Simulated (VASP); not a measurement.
VASP 6.6.1 run: CsI

INCAR

```
IBRION = 2
EDIFFG = -5E-3
ISMEAR = -1
LCHARG = .FALSE.
LWAVE = .FALSE.
PREC = Accurate
GGA = PE
EDIFF = 1E-7
ENCUT = 600
NSW = 1
NBANDS = 15
NELM = 61
SIGMA = 0.02
LREAL = .FALSE.
ISIF = 3
LASPH = .TRUE.
```

KPOINTS

```
KPOINTS created by Atomic Simulation Environment
0
Gamma
6 6 6
0 0 0
```

POSCAR

```
Cs I
 1.0000000000000000
     0.0000000000000000    3.9180190000000001    3.9180190000000001
     3.9180190000000001    0.0000000000000000    3.9180190000000001
     3.9180190000000001    3.9180190000000001    0.0000000000000000
 Cs  I
   1   1
Cartesian
  0.0000000000000000  0.0000000000000000  0.0000000000000000
  3.9180190000000001  3.9180190000000001  3.9180190000000001
```

The recommended PBE PAW datasets give the neutral cell 16 valence electrons.

Command

```
mpirun -np 1 vasp_std
```

OSZICAR

```
N       E                     dE             d eps       ncg     rms          rms(c)
DAV:   1     0.974217922761E+02    0.97422E+02   -0.63485E+03   480   0.954E+02
DAV:   2     0.419712325482E+01   -0.93225E+02   -0.84385E+02   686   0.143E+02
DAV:   3    -0.549114278661E+01   -0.96883E+01   -0.96428E+01   648   0.507E+01
DAV:   4    -0.564958870013E+01   -0.15845E+00   -0.15842E+00   573   0.793E+00
DAV:   5    -0.565162078043E+01   -0.20321E-02   -0.20317E-02   702   0.913E-01    0.160E+00
DAV:   6    -0.550697390320E+01    0.14465E+00   -0.15739E-01   557   0.159E+00    0.117E+00
DAV:   7    -0.549320170578E+01    0.13772E-01   -0.13069E-01   606   0.146E+00    0.684E-01
DAV:   8    -0.550615873558E+01   -0.12957E-01   -0.14597E-02   480   0.629E-01    0.867E-02
DAV:   9    -0.550696651707E+01   -0.80778E-03   -0.14497E-03   620   0.181E-01    0.673E-02
DAV:  10    -0.550724637381E+01   -0.27986E-03   -0.33272E-04   480   0.101E-01    0.440E-02
DAV:  11    -0.550724609455E+01    0.27926E-06   -0.51554E-05   571   0.321E-02    0.484E-03
DAV:  12    -0.550725430945E+01   -0.82149E-05   -0.12084E-05   480   0.213E-02    0.718E-03
DAV:  13    -0.550725445640E+01   -0.14695E-06   -0.52933E-07   620   0.372E-03    0.188E-03
DAV:  14    -0.550725456114E+01   -0.10474E-06   -0.16263E-07   479   0.234E-03    0.782E-04
DAV:  15    -0.550725461494E+01   -0.53795E-07   -0.26444E-08   443   0.869E-04
   1 F= -.55072546E+01 E0= -.55072546E+01  d E =-.550725E+01
```

Standard output (part)

```
POSCAR found type information on POSCAR CsI
 POSCAR found :  2 types and       2 ions
 LDA part: xc-table for (Slater+PW92), standard interpolation
 POSCAR, INCAR and KPOINTS ok, starting setup
 WAVECAR not read
 entering main loop
 curvature:   0.00 expect dE= 0.000E+00 dE for cont linesearch  0.000E+00
 search vector abs. value=  0.274E-03
```

It didn't converge.

Q: What is wrong with this input?

A: Too few ionic steps. It didn't converge.

The VASP run behind this (2 atoms in its input) lasted 55 s of wall time on one MPI rank of Intel Xeon Platinum 8488C. The host was shared, so the time is rough.
